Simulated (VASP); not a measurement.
# InAs: single point with PBEsol

**What was measured.**

From a printed reference work, data compilation, for a bulk crystal of InAs at 4.2 K: band gap 0.418 eV (direct).

Crystal: InAs.

```
CELL_PARAMETERS angstrom
0.00000 3.05459 3.05459
3.05459 0.00000 3.05459
3.05459 3.05459 0.00000
ATOMIC_POSITIONS crystal
In 0.00000 0.00000 0.00000
As 0.25000 0.25000 0.25000
```

```json
{
  "Program": "VASP 6.6.1",
  "Task": "single point",
  "Functional": "PBEsol",
  "Potentials or basis": "VASP PAW PBE potentials, release 64 (In_d, As)",
  "Cutoff": "500 eV",
  "k mesh": "6 × 6 × 6",
  "Occupations": "fermi-dirac, width 0.02 eV",
  "Spin": "no spin polarisation"
}
```

```yaml
Pressure: -0.4 GPa
Band_gap_on_the_k_mesh: zero (filled and empty bands touch)
```

Levels at points of the mesh, in eV from the Fermi level:
```
           k point  band 6  band 7  band 8  band 9  band 10  band 11  band 12  band 13
(0.00, 0.00, 0.00)  -11.71   -0.45   -0.01   -0.01    -0.01     3.82     3.82     3.82
(0.50, 0.00, 0.00)  -10.32   -5.68   -0.97   -0.97     0.79     4.58     4.58     6.66
(0.50, 0.50, 0.00)   -9.80   -5.77   -2.26   -2.26     1.47     1.96     8.87     8.99
```

It took 9 s on 1 thread of Intel Xeon 8481C, on a shared host, peak memory 0.18 GiB.

Measured gap of InAs: 0.418 eV (direct; 4.2 K; a printed reference work, data compilation). This calculation gives 0.00 eV (-0.42 eV). Spin-orbit coupling on As, In is left out. The value is that of PBEsol on a finite k mesh, which can miss the band edges, without temperature or zero-point motion. Semilocal functionals fall short of measured gaps as a rule.

Caveat: semilocal functionals underestimate gaps, and a narrow one can read as zero; the PAW data sets were made with another functional, which shifts forces and pressure a little; spin-orbit coupling is left out, which moves the levels of the heavy elements.
